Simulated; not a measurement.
Ca₃SnO in the antiperovskite structure was relaxed with 4 functionals in a PAW code, cell and atoms free, the symmetry of the start kept (meshes: PBE 6×6×6, r2SCAN 6×6×6, PBEsol 6×6×6, LDA 6×6×6). Note: simulated data, non-magnetic, for a generated structure that need not be the stable one.

The LDA result:
```
Sn O Ca
1.0
     4.70529    0.00000    0.00000
     0.00000    4.70529    0.00000
     0.00000    0.00000    4.70529
Sn O Ca
1 1 3
Direct
  0.00000 0.00000 0.00000
  0.50000 0.50000 0.50000
  0.50000 0.50000 0.00000
  0.50000 0.00000 0.50000
  0.00000 0.50000 0.50000
```

Space group Pm-3m (No. 221), cubic; a = 4.705 Å in the conventional setting, 20.83 Å³ an atom. Sn is surrounded by 12 Ca at 3.33 Å; O is surrounded by 6 Ca at 2.35 Å; Ca is surrounded by 2 O at 2.35 Å and 4 Sn at 3.33 Å.

Question: Order the functionals by the relaxed volume, smallest first.
A. PBEsol
B. r2SCAN
C. LDA
D. PBE

Answer: C (20.83 Å³/atom), A (21.78 Å³/atom), B (22.36 Å³/atom), D (22.71 Å³/atom).

Question: What lattice does PBEsol give?

Answer: a = 4.775 Å; the volume differs by +4.5 % from LDA's. Around Sn lie 12 Ca at 3.38 Å; around O lie 6 Ca at 2.39 Å; around Ca lie 2 O at 2.39 Å and 4 Sn at 3.38 Å.

Question: What lattice does PBE give?

Answer: a = 4.843 Å; the volume differs by +9.0 % from LDA's. Sn has 12 Ca at 3.42 Å; O has 6 Ca at 2.42 Å; Ca has 2 O at 2.42 Å and 4 Sn at 3.42 Å.

Question: Held at the r2SCAN cell, what mean stress do LDA and PBE find, and does its sign point to their own minimum?

Answer: Yes. LDA -4.06 GPa, and its relaxed volume is -6.8 % from r2SCAN's; PBE +0.92 GPa, and its relaxed volume is +1.6 % from r2SCAN's. Compression counts positive, so a positive stress asks for a larger cell.

The cell is metallic with LDA, and these meshes limit the relaxed cells of a metal.

Wall-clock times with 5 atoms in the input: LDA single point, 1.2 s; PBE band structure, 1.9 s; PBEsol relaxation, 3.9 s; LDA relaxation, 5 s; PBE relaxation, 5.2 s; r2SCAN relaxation, 8.3 s. They ran on 4 threads of Arm Neoverse V2. Launch command: `dft run input.yaml --threads 4 --pin off --max-ram 7372MiB --backend cpu --events-out ev --progress --plain --runs-dir out`. This isn't a like-for-like benchmark. The hosts were shared with other jobs. The program was a development build.
